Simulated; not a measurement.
# K4BeAs2: the cost of one run

Computed with an electronic-structure code (reference: DFT PBEsol, plane waves, PAW, scalar-relativistic, no spin polarisation, unless a step's input says otherwise).

## Step 1: Starting point

It takes space group R-3m (No. 166, trigonal). Conventional cell: a = 5.718 Å, b = 5.718 Å, c = 25.716 Å, α = 90.00°, β = 90.00°, γ = 120.00°. As (site symmetry 3m) is surrounded by 1 Be at 2.03 Å. Around K (site symmetry 3m) lie 3 As at 3.43 Å and 3 Be at 3.48 Å and 6 K at 3.91 to 3.98 Å. K (site symmetry 3m) has 4 As at 3.34 to 3.51 Å as nearest neighbours. Around Be (site symmetry -3m) lie 2 As at 2.03 Å.

Coordinates:

```
As K Be
1.0
     5.71778    0.00000    0.00000
    -2.85889    4.95174    0.00000
     0.00000   -3.30116    8.57189
As K Be
2 4 1
Cartesian
  0.0000 0.0000 2.0277
  2.8589 1.6506 6.5442
  0.0000 3.3012 1.1131
  2.8589 -1.6506 7.4587
  0.0000 0.0000 5.3648
  2.8589 1.6506 3.2071
  0.0000 0.0000 0.0000
```

## Step 2: Baseline

File input.yaml:

```yaml
crystal:
  lattice:
    - [5.717776, 0.0, 0.0]
    - [-2.858888, 4.951739, 0.0]
    - [0.0, -3.301156, 8.571885]
  atoms:
    - { symbol: As, position: [0.07885, 0.1577, 0.23655] }
    - { symbol: As, position: [0.92115, 0.8423, 0.76345] }
    - { symbol: K, position: [0.37662, 0.75324, 0.12986] }
    - { symbol: K, position: [0.62338, 0.24676, 0.87014] }
    - { symbol: K, position: [0.20862, 0.41724, 0.62586] }
    - { symbol: K, position: [0.79138, 0.58276, 0.37414] }
    - { symbol: Be, position: [0.0, 0.0, 0.0] }
  symmetry: { tolerance: 0.0003 }
kpoints:
  mp_grid: { grid: [4, 4, 4], shift: [0, 0, 0] }
magnetization:
  spin_polarized: false
scf:
  occupations: { method: fermi_dirac }
hamiltonian:
  pseudopotentials: { kind: paw }
  xc: pbesol
basis:
  ecutwfc: 420
output:
  forces: true
  stress: true
  eigenvalues: true
  write_density: true
  write_potential: true
  elf: true
  volumetric_format: npy
relax:
  max_steps: 40
  cell: {}
```

Launch:

```
$ dft run input.yaml --threads 1 --pin off --max-ram 2560MiB --backend cpu --events-out ev --progress --plain --runs-dir out
```

**Question.** How long does this run take on 1 thread of Intel Xeon Platinum 8259CL at 2.50GHz (Skylake/Cascade Lake), shared host, and how much memory does it need?

About 38 s, with a peak of 0.58 GiB.
